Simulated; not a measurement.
All numbers below come from DFT PBE, scalar-relativistic, plane waves, PAW. All cells share a 420 eV cutoff and Γ-centred k meshes spaced at most about 0.3 Å⁻¹ (about 0.25 or finer for metals, 2π included). No spin polarisation.

These are static total energies at zero pressure.

**Question.** Order these relaxed structures of La3Si2F by energy, lowest first, with the energy over the lowest of them.
1.

Space group P4/mmm (No. 123). a = 6.160 Å, b = 6.160 Å, c = 4.781 Å, α = 90.00°, β = 90.00°, γ = 90.00°
```tsv
atom	site	symmetry	x	y	z
La	2e	mmm.	0.0000	0.5000	0.5000
La	1d	4/mmm	0.5000	0.5000	0.5000
Si	2g	4mm	0.0000	0.0000	0.2500
F	1c	4/mmm	0.5000	0.5000	0.0000
```

2.

Space group Cmmm (No. 65). a = 5.949 Å, b = 13.672 Å, c = 4.291 Å, α = 90.00°, β = 90.00°, γ = 90.00°
```
atom  site  symmetry       x       y       z
  La    4j       m2m  0.5000  0.3632  0.5000
  La    2b       mmm  0.5000  0.0000  0.0000
  Si    4j       m2m  0.0000  0.3479  0.5000
   F    2a       mmm  0.0000  0.0000  0.0000
```

**Answer.** 2 (0 meV/atom), 1 (587 meV/atom). Counting La or Si atoms around F (for each partner element, those within 1.25 times its shortest distance or 1.15 times the sum of covalent radii, where it is the nearest in units of that sum or under 1.3): cell 2 has F 6; cell 1 has F 2. Cell 1 holds Si–Si chains (shortest 2.39 Å); in cell 2 the shortest Si–Si distance is 4.00 Å. Both come from invented guesses. The lowest form computed isn't among them: it has space group P-3m1 (No. 164), 26.4 Å³/atom and lies 0.30 eV/atom below the best shown.

Cells relaxed within their symmetry can be saddle points. Some types were kept out of the candidates beforehand, so the set may lack a known form.
